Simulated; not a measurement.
All numbers below come from DFT PBE, scalar-relativistic, plane waves, PAW. All cells share a 420 eV cutoff and Γ-centred k meshes spaced at most about 0.3 Å⁻¹ (about 0.25 or finer for metals, 2π included). No spin polarisation.

Temperature and zero-point effects are left out.

Compare these two cells of CaScC6N6, each relaxed at this level.

1. Space group Fm-3m (No. 225), cubic, a = 11.874 Å. Ca has 6 N at 2.45 Å; around Sc lie 6 C at 2.31 Å; around C lie 1 N at 1.17 Å and 1 Sc at 2.31 Å; around N lie 1 C at 1.17 Å and 1 Ca at 2.45 Å.

2. Space group Fm-3m (No. 225), cubic, a = 11.903 Å. Around Ca lie 6 C at 2.59 Å; around Sc lie 6 N at 2.19 Å; C has 1 N at 1.17 Å and 1 Ca at 2.59 Å; N has 1 C at 1.17 Å and 1 Sc at 2.19 Å.

**Question.** Which placement of the atoms is lower in energy, and by how much?

**Answer.** They are level within the accuracy (5 meV/atom apart, with cell 2 the lower in these runs). The two share one framework of sites and differ in which element sits where. Cell 1 has space group Fm-3m (No. 225), 29.9 Å³/atom and no gap on its mesh; cell 2 has space group Fm-3m (No. 225), 30.1 Å³/atom and no gap. The shortest distance is 1.17 Å (C–N) in cell 1 and 1.17 Å (C–N) in cell 2. Even the lower one lies +0.17 eV/atom against the reference forms of the elements (uncorrected), so neither is stable at this level. Both come from invented guesses.

For metals, differences of a few meV/atom aren't resolved. A magnetic state wasn't ruled out in cells without spin, among them Fm-3m at 29.9 Å³/atom, Fm-3m at 30.1 Å³/atom. Cells relaxed within their symmetry can be saddle points.
